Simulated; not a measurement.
# Structure optimisation: manganese, bcc

Method: DFT, r2SCAN, plane waves (500 eV) with PAW, scalar-relativistic. (PAW data from PBE, frozen cores regenerated.)

k-point mesh 15×15×15, Fermi-Dirac smearing 0.1 eV, no spin polarisation. Cell and atoms relax.

Starting structure:

```
Mn
1.0
    -1.43214    1.43214    1.43214
     1.43214   -1.43214    1.43214
     1.43214    1.43214   -1.43214
Mn
1
Direct
  0.00000 0.00000 0.00000
```

Problem. The pressure at the start is -26.2 GPa. By how much does the volume change?

Solution. From 11.75 to 10.52 Å³ per atom, -10.5 %. The final cell has a = 2.761 Å.

Problem. How much energy does the relaxation gain?

Solution. 111.6 meV per atom.

Path of the relaxation (the plane waves are chosen anew near the end, which can shift the energy a little):

| step | E − E(final) (meV/atom) | V (Å³/atom) | P (GPa) | max force (eV/Å) |
| --- | --- | --- | --- | --- |
| 0 | 111.64 | 11.750 | -26.25 | 0.000 |
| 1 | 4.02 | 10.740 | -6.02 | 0.000 |
| 2 | -0.11 | 10.472 | 1.38 | 0.000 |
| 3 | -0.29 | 10.519 | 0.00 | 0.000 |
| 4 | 0.00 | 10.519 | -0.03 | 0.000 |

Spin polarisation is off here; a magnetic state may lie lower.

The r2SCAN relaxation behind this took 24 s of wall time on one thread of Intel Xeon Platinum 8259CL (Skylake/Cascade Lake). Launch command: `dft run input.yaml --threads 1 --pin off --max-ram 3584MiB --backend cpu --events-out ev --progress --plain --runs-dir out`. The host was shared, so the time is rough. The program was a development build.
